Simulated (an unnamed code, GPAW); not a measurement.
BO: PBE in single-zeta orbitals, run from Python

These are simulated results from GPAW 26.7.0, not measurements. The cell was built from a prototype and was relaxed with r2SCAN in plane waves (unnamed code). It may be hypothetical. It is a single sheet, repeated along a and b, with vacuum along c. All runs are without spin polarisation.

The sheet's in-plane cell has a = 2.431 Å, b = 2.431 Å (γ = 120.0°), and its outermost atoms lie 2.90 Å apart along the normal. Around B lie 3 O at 1.51 Å and 1 B at 1.77 Å; around O lie 3 B at 1.51 Å.

The basis is minimal: single zeta, one radial function for each shell that the log's basis lists. It describes the filled bands fairly and the empty ones poorly.

The script, run.py:

```python
import json
from ase import Atoms
from gpaw import GPAW, PW, FermiDirac

atoms = Atoms(['B', 'B', 'O', 'O'],
              cell=[[2.43148604, 0.0, 0.0], [-1.21574302, 2.10572868, 0.0], [0.0, 0.0, 29.46832]],
              scaled_positions=[[0.333333333, 0.666666667, 0.403282603], [0.333333333, 0.666666667, 0.343281843], [0.666666667, 0.333333333, 0.422512926], [0.666666667, 0.333333333, 0.324051521]],
              pbc=True)
calc = GPAW(mode='lcao', basis='sz(dzp)', h=0.2, xc='PBE', kpts={'size': (9, 9, 1), 'gamma': True},
            occupations=FermiDirac(0.02), maxiter=100, legacy_gpaw=True, txt='gpaw.txt')
atoms.calc = calc
res = {'energy': atoms.get_potential_energy(force_consistent=True)}
res['electrons'] = calc.get_number_of_electrons()
res['k'] = calc.get_ibz_k_points().tolist()
res['levels'] = [calc.get_eigenvalues(kpt=i).tolist() for i in range(len(res['k']))]
points = [[0.0, 0.0, 0.0], [0.5, 0.0, 0.0], [0.333333, 0.333333, 0.0], [-0.119792, 0.239583, 0.0], [0.0, 0.5, 0.0], [0.35, 0.0, 0.0]]
bands = calc.fixed_density(kpts=points, symmetry='off', txt='bands.txt')
res['points'] = [bands.get_eigenvalues(kpt=i).tolist() for i in range(len(points))]
json.dump(res, open('results.json', 'w'))
print('free energy (eV):', round(res['energy'], 5))
```

Command: `python run.py`.

The log gpaw.txt, trimmed of paths, versions and times, then the last line on the terminal. An iter line gives the energy in eV and the logarithms of the changes of orbitals (plane waves alone) and density (c: converged):

```
___ ___ ___ _ _ _
 |   |   |_  | | | |

 | | | | | . | | | |

 |__ |  _|___|_____|  26.7.0
 |___|_|

Input parameters:
  basis: sz(dzp)
  h: 0.2
  kpts: {gamma: True,
         size: (9, 9, 1)}
  maxiter: 100
  mode: lcao
  occupations: {fixmagmom: False,
                name: fermi-dirac,
                width: 0.02}
  xc: PBE

System changes: positions, numbers, cell, pbc, initial_charges, initial_magmoms

Initialize ...

species:
  B:
    name:    Boron
    Z:       5.0
    valence: 3
    core:    2
    charge:  0.0  # [|e|]
    compensation charges:
      type: gauss
      rc: 0.20  # [Å]
      lmax: 2
    cutoffs:
      filter: 1.14  # [Å]
      core: 1.38  # [Å]
    projectors
    | kind |    occ | energy [eV] | rcut [Å] |

    |------|--------|-------------|----------|

    |   2s |  2.000 |      -9.443 |    0.635 |

    |   2p |  1.000 |      -3.606 |    0.635 |

    |    s |        |      17.768 |    0.635 |

    |    p |        |      23.605 |    0.635 |

    |    d |        |       0.000 |    0.635 |

    LCAO basis set for B:
      Name: sz(dzp)
      Number of radial functions: 2
      Number of spherical harmonics: 4
        l=0, rc=6.6719 Bohr: 2s-sz confined orbital
        l=1, rc=8.2188 Bohr: 2p-sz confined orbital
      Number of RI-basis functions 0

  O:
    name:    Oxygen
    Z:       8.0
    valence: 6
    core:    2
    charge:  0.0  # [|e|]
    compensation charges:
      type: gauss
      rc: 0.21  # [Å]
      lmax: 2
    cutoffs:
      filter: 1.17  # [Å]
      core: 0.83  # [Å]
    projectors
    | kind |    occ | energy [eV] | rcut [Å] |

    |------|--------|-------------|----------|

    |   2s |  2.000 |     -23.961 |    0.688 |

    |   2p |  4.000 |      -9.029 |    0.598 |

    |    s |        |       3.251 |    0.688 |

    |    p |        |      18.182 |    0.598 |

    |    d |        |       0.000 |    0.619 |

    LCAO basis set for O:
      Name: sz(dzp)
      Number of radial functions: 2
      Number of spherical harmonics: 4
        l=0, rc=4.3438 Bohr: 2s-sz confined orbital
        l=1, rc=5.3906 Bohr: 2p-sz confined orbital
      Number of RI-basis functions 0

Reference energy: -5420.683737  # eV

Spin-paired calculation

Convergence criteria:
 Maximum [total energy] change in last 3 cyles: 0.0005 eV / valence electron
 Maximum integral of absolute [dens]ity change: 0.0001 electrons / valence electron
 Maximum integral of absolute [eigenst]ate change: 4e-08 eV^2 / valence electron
 Maximum number of scf [iter]ations: 100
 (Square brackets indicate name in SCF output, whereas a 'c' in
 the SCF output indicates the quantity has converged.)

Symmetries present (total): 6

  ( 1  1  0)  ( 1  0  0)  ( 0  1  0)  ( 0 -1  0)  (-1  0  0)  (-1 -1  0)
  ( 0 -1  0)  ( 0  1  0)  (-1 -1  0)  (-1  0  0)  ( 1  1  0)  ( 1  0  0)
  ( 0  0  1)  ( 0  0  1)  ( 0  0  1)  ( 0  0  1)  ( 0  0  1)  ( 0  0  1)

81 k-points: 9 x 9 x 1 Monkhorst-Pack grid
12 k-points in the irreducible part of the Brillouin zone
       k-points in crystal coordinates                weights
   0:     0.00000000    0.00000000    0.00000000          1/81
   1:     0.11111111    0.00000000    0.00000000          6/81
   2:     0.22222222   -0.11111111    0.00000000          6/81
   3:     0.22222222    0.00000000    0.00000000          6/81
   4:     0.33333333   -0.11111111    0.00000000         12/81
   5:     0.33333333    0.00000000    0.00000000          6/81
   6:     0.33333333    0.33333333    0.00000000          2/81
   7:     0.44444444   -0.22222222    0.00000000          6/81
   8:     0.44444444   -0.11111111    0.00000000         12/81
   9:     0.44444444    0.00000000    0.00000000          6/81
          ...
  11:     0.44444444    0.44444444    0.00000000          6/81

Wave functions: LCAO
  Diagonalizer: Serial LAPACK
  Atomic Correction: dense with blas
  Data-type: complex

Occupation numbers: Fermi-Dirac:
  width: 0.0200  # eV

Eigensolver
   LCAO using direct dense diagonalizer

Densities:
  Coarse grid: 12*12*148 grid
  Fine grid: 24*24*296 grid
  Total Charge: 0.000000

Density mixing:
  Method: separate
  Backend: msr1
  Linear mixing parameter: 0.05
  old densities: 10
  Width of damping distribution: 1.1
  Damping of long wavelength oscillations: 20

Hamiltonian:
  XC and Coulomb potentials evaluated on a 24*24*296 grid
  Using the PBE Exchange-Correlation functional
  Interpolation: tri-quintic (5. degree polynomial)
  Poisson solver: FastPoissonSolver using
    Stencil: 8*3+1=25 point O(h^6) finite-difference Laplacian
    FFT axes: [np.int64(0), np.int64(1), np.int64(2)]
    FST axes: []

XC parameters: PBE with 2 nearest neighbor stencil

Total number of cores used: 1

Number of atoms: 4
Number of atomic orbitals: 16
Number of bands in calculation: 15
Number of valence electrons: 18
Bands to converge: occupied
Positions:
   0 B     -0.000000    1.403819   11.884061    ( 0.0000,  0.0000,  0.0000)
   1 B     -0.000000    1.403819   10.115939    ( 0.0000,  0.0000,  0.0000)
   2 O      1.215743    0.701910   12.450746    ( 0.0000,  0.0000,  0.0000)
   3 O      1.215743    0.701910    9.549254    ( 0.0000,  0.0000,  0.0000)

Unit cell:
           periodic     x           y           z      points  spacing
  1. axis:    yes    2.431486    0.000000    0.000000    12     0.1755
  2. axis:    yes   -1.215743    2.105729    0.000000    12     0.1755
  3. axis:    yes    0.000000    0.000000   29.468320   148     0.1991

  Lengths:   2.431486   2.431486  29.468320
  Angles:   90.000000  90.000000 120.000000

Effective grid spacing dv^(1/3) = 0.1920

iter:   1   -26.295832        c
iter:   2   -26.085452        c -0.99
iter:   3   -25.138031        c -1.03
iter:   4   -25.090515        c -1.63
iter:   5   -25.089659        c -2.35
iter:   6   -25.089487c       c -2.86
iter:   7   -25.089485c       c -4.03c

Converged after 7 iterations.

Energy contributions relative to reference atoms: (reference = -5420.683737)

Kinetic:        +34.243707
Potential:      -29.162474
External:        +0.000000
XC:             -31.050225
Entropy (-ST):   -0.000000
Local:           +0.879507
SIC:             +0.000000
--------------------------
Free energy:    -25.089485
Extrapolated:   -25.089485

Showing only first 2 kpts
 Kpt  Band  Eigenvalues  Occupancy
  0     7     -8.87127    2.00000
  0     8     -4.99100    2.00000
  0     9      3.05687    0.00000
  0    10      3.56532    0.00000

  1     7     -9.22345    2.00000
  1     8     -4.79694    2.00000
  1     9      2.73388    0.00000
  1    10      3.60011    0.00000

Fermi level: -1.27831

Gap: 5.155 eV
Transition (v -> c):
  (s=0, k=2, n=8, [0.22, -0.11, 0.00]) -> (s=0, k=9, n=9, [0.44, 0.00, 0.00])
Direct/indirect transitions are different
Direct gap: 6.384 eV
Transition at: (s=0, k=5, n=8, [0.33, 0.00, 0.00])

free energy (eV): -25.08949
```

The gap in the log is over the mesh alone; results.json adds the listed points. PBE in single-zeta orbitals gives a gap of 5.11 eV. On the same cell, plane-wave PBE (unnamed code, 12×12×1 k points and the special points) gives a gap of 4.83 eV and r2SCAN a gap of 5.38 eV; on shared hosts these took about 7.9 and 17 core-seconds on the 4-atom cell. Semilocal gaps usually lie below measured ones.
